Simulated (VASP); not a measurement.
A run of VASP 6.6.1 is set up as follows.

INCAR

```
ALGO = Normal
EDIFF = 1E-6
EDIFFG = -0.02
ENCUT = 600
GGA = PE
IBRION = 2
ISIF = 3
ISMEAR = 0
LASPH = T
LCHARG = F
LREAL = F
LWAVE = F
NELM = 80
NSW = 40
PREC = Accurate
SIGMA = 0.05
```

The input KPOINTS:

```
k-points
0
Gamma
  8 8 4
```

Contents of POSCAR:

```
Al2P3
1.0
    3.4877536800      0.0000000000      0.0000000000
    0.0000000000      3.4877536800      0.0000000000
    0.0000000000      0.0000000000      6.4630497400
Al P
2 3
Direct
    0.5000000000      0.0000000000      0.2560060200
    0.0000000000      0.5000000000      0.7439939800
    0.0000000000      0.0000000000      0.0000000000
    0.5000000000      0.0000000000      0.6316150300
    0.0000000000      0.5000000000      0.3683849700
```

Potentials or basis: VASP PAW PBE potentials, release 64 (Al, P).

Command:

```bash
$ cat potpaw_PBE.64/Al/POTCAR potpaw_PBE.64/P/POTCAR > POTCAR
$ mpirun -np 1 vasp_std > vasp.out
```

Predict the space group after relaxing (to 0.05 Å).

P-4m2 (No. 115).

Estimate the relaxed volume.

16.84 Å³/atom.

What does it give for the relaxed cell?

a = 3.579 Å, b = 3.579 Å, c = 6.573 Å, α = 90.00°, β = 90.00°, γ = 90.00°.

Final structure:
```yaml
crystal:
  lattice:
    - [3.57880, 0.00000, 0.00000]
    - [0.00000, 3.57880, 0.00000]
    - [0.00000, 0.00000, 6.57333]
  atoms:
    - { symbol: Al, position: [0.50000, 0.00000, 0.28248] }
    - { symbol: Al, position: [0.00000, 0.50000, 0.71752] }
    - { symbol: P, position: [0.00000, 0.00000, 0.00000] }
    - { symbol: P, position: [0.50000, 0.00000, 0.66608] }
    - { symbol: P, position: [0.00000, 0.50000, 0.33392] }
```

The PBE cell relaxation behind this (5 atoms in its input) took 4.2 min of wall time on one MPI rank of AMD EPYC 9R45 (Zen 5). The host was shared with other jobs.
